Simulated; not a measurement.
A generator proposed this cell of CrSi8Mo3.

```cif
data_structure
_symmetry_space_group_name_H-M 'P4/mmm'
_symmetry_Int_Tables_number 123
_cell_length_a 4.7589
_cell_length_b 4.7589
_cell_length_c 8.2664
_cell_angle_alpha 90.000
_cell_angle_beta 90.000
_cell_angle_gamma 90.000
_cell_volume 187.21
loop_
_atom_site_label
_atom_site_type_symbol
_atom_site_symmetry_multiplicity
_atom_site_Wyckoff_symbol
_atom_site_fract_x
_atom_site_fract_y
_atom_site_fract_z
_atom_site_occupancy
Cr1 Cr 1 c 0.50000 0.50000 0.00000 1
Si1 Si 2 g 0.00000 0.00000 0.33300 1
Si2 Si 4 i 0.00000 0.50000 0.83300 1
Si3 Si 2 h 0.50000 0.50000 0.33300 1
Mo1 Mo 1 a 0.00000 0.00000 0.00000 1
Mo2 Mo 2 e 0.00000 0.50000 0.50000 1
```

All numbers below come from DFT PBE, scalar-relativistic, plane waves, PAW. Cutoff 420 eV; k points 4×4×2 on the computed 12-atom cell (Γ-centred); Gaussian smearing, width 0.10 eV; collinear spin from starting moments 3.0 0.0 0.0 0.0 0.0 0.0 0.0 0.0 0.0 0.0 0.0 0.0 μB.

The zero of energy is the elements' standard structures at the same level; no fitted shifts are applied.

Q: What does a single point on this coarse mesh give?

A: The pressure is -23.2 GPa (the mean over three directions, positive in compression), the largest force is 0.64 eV/Å, and the energy is −0.24 eV/atom against the elements. The shortest distance is 2.75 Å.

Q: Is it a good guess?

A: A rough one: relaxing gains about 0.21 eV/atom (the start's value is from the coarse mesh, so the gain is rough) in 9 ionic steps and ends at −0.44 eV/atom on the finer mesh. The symmetry stays P4/mmm (No. 123). The volume per atom shrinks by 15.3 %, from 15.6 to 13.2 Å³. The shortest distance goes from 2.75 Å (Si–Si) to 2.52 Å (Si–Si). Conventional cell: a = 4.509 Å, c = 7.798 Å. Cr is surrounded by 10 Si at 2.57–2.58 Å and 4 Mo at 3.19 Å; Si on a site of symmetry 4mm is surrounded by 5 Si at 2.58–2.63 Å, 5 Mo at 2.60–2.61 Å and 4 Si at 3.19 Å; around Mo on a site of symmetry 4/mmm lie 10 Si at 2.58–2.61 Å and 4 Cr at 3.19 Å; 3 more sites not described.

The last run used an 8×8×6 mesh (in the run's order of axes) for its 12-atom cell and Gaussian smearing of 0.10 eV. Trial moments died out on the coarse mesh, so the last step has no spin; another magnetic start might hold. The relaxation can't lower the symmetry of the start, and the grade says only how near the guess is to its own end. Symmetry constrained the relaxation, so the result can be a saddle point.

Wall times with 12 atoms in the input, where recorded: PBE single point, 45 s; PBE cell relaxation (2 runs), 2.7 to 2.9 min each. They ran on one thread of Intel Xeon at 2.7 GHz. Launch command: `dft run input.yaml --threads 1 --pin off --max-ram 2560MiB --backend cpu --events-out ev --progress --plain --runs-dir out`. The times give a sense of scale, and aren't a controlled comparison. The hosts were shared with other jobs. The program was a development build.
